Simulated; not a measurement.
The calculation used DFT PBE, scalar-relativistic, plane waves, PAW. Cutoff 420 eV, Γ-centred meshes of about 0.25 Å⁻¹ or finer for metals and 0.3 Å⁻¹ for insulators (2π included), Gaussian smearing. No spin polarisation.

These are static total energies at zero pressure.

Two relaxed structures of LuSi2N:

A. Space group P4mm (No. 99), tetragonal, a = 3.329 Å, c = 5.901 Å. Lu has 4 N at 2.37 Å, 2 Si at 2.91–2.99 Å and 4 Si at 3.16 Å; Si on its first site is surrounded by 1 N at 1.82 Å, 4 Si at 2.51 Å and 4 Lu at 3.16 Å; Si on its second site is surrounded by 4 Si at 2.51 Å and 2 Lu at 2.91–2.99 Å; N is surrounded by 1 Si at 1.82 Å and 4 Lu at 2.37 Å.

B. Space group Cmc2_1 (No. 36), orthorhombic, a = 3.725 Å, b = 13.005 Å, c = 5.559 Å. Lu is surrounded by 2 N at 2.33 Å, 2 Si at 2.77–2.79 Å and 4 Si at 2.98–3.09 Å; Si on its first site is surrounded by 2 N at 1.78–1.82 Å, 2 Si at 2.37 Å and 2 Lu at 3.09 Å; Si on its second site has 2 Si at 2.37 Å, 2 Lu at 2.77–2.79 Å and 2 Lu at 2.98 Å; around N lie 2 Si at 1.78–1.82 Å and 2 Lu at 2.33 Å.

Question: Which is lower in energy, and by how much?

Answer: B is lower, by 53 meV/atom. A has space group P4mm (No. 99), 16.3 Å³/atom and no gap on its mesh; B has space group Cmc2_1 (No. 36), 16.8 Å³/atom and no gap. Counting Lu or Si atoms around N (for each partner element, those within 1.25 times its shortest distance or 1.15 times the sum of covalent radii, where it is the nearest in units of that sum or under 1.3), A has N 5 and B has N 4. A holds Si–Si nets (shortest 2.51 Å); B holds Si–Si chains (shortest 2.37 Å). Both come from trial cells of a structure search.

The zero gap of Cmc2_1 may come from the functional, which often closes small gaps, or the cell may be a true semimetal. With atoms moved at random, A (by 26 meV/atom) fell into a lower structure and B came back.

Wall-clock times, where recorded: PBE cell relaxation (2 runs, 4 to 8 atoms), 43 s to 2.8 min each on one thread; PBE phonon run, 16 min on 3 threads. They ran on Intel Xeon 6975P-C (Granite Rapids). Launch command of the longest: `dft run input.yaml --threads 3 --pin off --max-ram 7680MiB --backend cpu --events-out ev --progress --plain --runs-dir out`. This isn't a like-for-like benchmark. The hosts were shared with other jobs. The program was a development build.
